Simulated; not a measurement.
The calculation used an electronic-structure code, DFT PBE, scalar-relativistic, plane waves, PAW. All cells share a 420 eV cutoff and Γ-centred k meshes spaced at most about 0.3 Å⁻¹ (about 0.25 or finer for metals, 2π included). No spin polarisation.

Temperature and zero-point effects are left out.

Question: Order these relaxed structures of Al4BSbP2 by energy, lowest first, with the energy over the lowest of them.
1.

Space group P-4m2 (No. 115). a = 3.993 Å, b = 3.993 Å, c = 10.533 Å, α = 90.00°, β = 90.00°, γ = 90.00°
| atom | site | symmetry | x | y | z |
| --- | --- | --- | --- | --- | --- |
| Al | 2g | 2mm. | 0.0000 | 0.5000 | 0.0688 |
| Al | 2g | 2mm. | 0.5000 | 0.0000 | 0.3304 |
| B | 1a | -4m2 | 0.0000 | 0.0000 | 0.0000 |
| Sb | 1d | -4m2 | 0.0000 | 0.0000 | 0.5000 |
| P | 2f | 2mm. | 0.5000 | 0.5000 | 0.7919 |

2.

Space group I-42m (No. 121). a = 5.314 Å, b = 5.314 Å, c = 11.825 Å, α = 90.00°, β = 90.00°, γ = 90.00°
```json
{"atom": "Al", "site": "8i", "symmetry": "..m", "x": "0.7978", "y": "0.7978", "z": "0.3701"}
{"atom": "B", "site": "2b", "symmetry": "-42m", "x": "0.5000", "y": "0.5000", "z": "0.0000"}
{"atom": "Sb", "site": "2a", "symmetry": "-42m", "x": "0.0000", "y": "0.0000", "z": "0.0000"}
{"atom": "P", "site": "4d", "symmetry": "-4..", "x": "0.0000", "y": "0.5000", "z": "0.2500"}
```

Answer: 2 (0 meV/atom), 1 (49 meV/atom). Counting B, P or Sb atoms around Al (for each partner element, those within 1.25 times its shortest distance or 1.15 times the sum of covalent radii, where it is the nearest in units of that sum or under 1.3): cell 2 has Al 4; cell 1 has Al 4. Both come from invented guesses.

Spin–orbit coupling, which can matter for Sb, is left out. Cells relaxed within their symmetry can be saddle points. Some types were kept out of the candidates beforehand, so the set may lack a known form.
